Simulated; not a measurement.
# Structure search for MoH4Cl

All numbers below come from DFT PBE, scalar-relativistic, plane waves, PAW. Settings: cutoff 420 eV, Γ-centred meshes spaced at most about 0.3 Å⁻¹, and about 0.25 Å⁻¹ or finer for metals (2π included), Gaussian smearing. Spin is collinear in cells that carry moments; the others ran without spin or lost their moments.

The zero of energy is the elements' standard structures at the same level (Cl₂, H₂ as molecules); no fitted shifts are applied.

All energies are static (0 K, no zero-point motion). Larger cells and other orderings weren't all tried, so the list isn't exhaustive. For metals, differences of a few meV/atom aren't resolved. No dispersion correction is applied, so the spacing and binding between layers, chains or molecules are poorly described (P1, R3m at 11.1 Å³/atom, R3m at 11.0 Å³/atom, P3m1, P4/mmm), and this can change margins and order among such cells. A magnetic state wasn't ruled out in cells without spin, among them P1, P3m1, P4/mmm. With hydrogen, zero-point motion can shift formation energies by some tens of meV/atom. Another magnetic order may lie lower.

Invented guesses were relaxed alike, and ends that match in structure, energy and magnetic state were merged. ΔE counts from the first row. Coordination counts Cl or H atoms around Mo (for each partner element, those within 1.25 times its shortest distance or 1.15 times the sum of covalent radii, where it is the nearest in units of that sum or under 1.3; a plus sign parts groups by distance over the sum of covalent radii).

| # | reached from | type and space group | atoms | Å³/atom | coordination | ΔE (meV/atom) | gap on mesh (eV) | moments |
| --- | --- | --- | --- | --- | --- | --- | --- | --- |
| 1 | a relaxed cell, shaken at random and relaxed again | P1 (No. 1) | 6 | 11.4 | Mo 9 | 0 | 0.00 | none |
| 2 | GdCu4Pd type (R3m) | R3m (No. 160) | 6 | 11.1 | Mo 10 | 123 | 0.00 | parallel, 0.3 μB |
| 3 | GdCu4Pd type (R3m) | R3m (No. 160) | 6 | 11.0 | Mo 10 | 133 | 0.00 | none |
| 4 | Te4MoW type (P3m1) | P3m1 (No. 156) | 6 | 21.2 | Mo 1+6 | 186 | 0.00 | none |
| 5 | NaYF4 type (P4/mmm) | P4/mmm (No. 123) | 6 | 12.0 | Mo 8 | 252 | 0.00 | none |

The lowest: Space group P1 (No. 1), triclinic, a = 3.054 Å, b = 3.587 Å, c = 7.051 Å, α = 78.0°, β = 80.5°, γ = 65.2°. H on its first site is surrounded by 2 H at 1.65 Å, 2 Mo at 1.84–1.85 Å, 4 H at 2.03–2.09 Å, 2 H at 2.24–2.28 Å and 1 Cl at 2.87 Å; around H on its second site lie 1 H at 1.51 Å, 1 Mo at 1.67 Å and 5 H at 2.03–2.17 Å; H on its third site has 1 H at 1.83 Å, 1 Mo at 1.87 Å, 1 H at 2.03 Å, 2 Mo at 2.06–2.07 Å, 4 H at 2.15–2.28 Å, 1 Cl at 2.55 Å, 5 H at 2.96–3.05 Å and 2 Cl at 2.99–3.02 Å; around Mo lie 2 H at 1.65–1.67 Å, 3 H at 1.84–1.87 Å, 2 H at 2.06–2.07 Å and 2 Cl at 2.47 Å; Cl is surrounded by 2 Mo at 2.47 Å, 1 H at 2.55 Å, 3 H at 2.87–3.02 Å and 2 Cl at 3.05 Å; 1 more site not described. Its energy over the elements is +0.01 eV/atom. The formation energy is too near zero to say whether this cell lies below the elements. An observed structure of this formula, if there is one, may be missing.

Space group P1 (No. 1). a = 3.054 Å, b = 3.587 Å, c = 7.051 Å, α = 78.03°, β = 80.51°, γ = 65.20°
| atom | site | symmetry | x | y | z |
| --- | --- | --- | --- | --- | --- |
| H | 1a | 1 | 0.4435 | 0.9184 | 0.3786 |
| H | 1a | 1 | 0.7378 | 0.2730 | 0.4563 |
| H | 1a | 1 | 0.1968 | 0.5232 | 0.2514 |
| H | 1a | 1 | 0.9673 | 0.8078 | 0.4588 |
| Mo | 1a | 1 | 0.9052 | 0.1006 | 0.2426 |
| Cl | 1a | 1 | 0.4994 | 0.1270 | 0.9623 |

The second: Space group R3m (No. 160), trigonal, a = 3.373 Å, c = 20.194 Å. H on a site of symmetry m is surrounded by 4 H at 1.68–1.70 Å, 2 Mo at 1.87 Å, 2 H at 1.89 Å and 1 Cl at 2.77 Å; H on a site of symmetry 3m has 1 Mo at 1.67 Å and 6 H at 1.89 Å; around Mo lie 1 H at 1.67 Å, 6 H at 1.87 Å and 3 Cl at 2.64 Å; around Cl lie 3 Mo at 2.64 Å and 3 H at 2.77 Å. Counting Cl or H atoms around Mo, the first has Mo 9 and the second has Mo 10. Cells relaxed within their symmetry can be saddle points. Some candidate types were left out of the draw beforehand, so a known form may be missing.
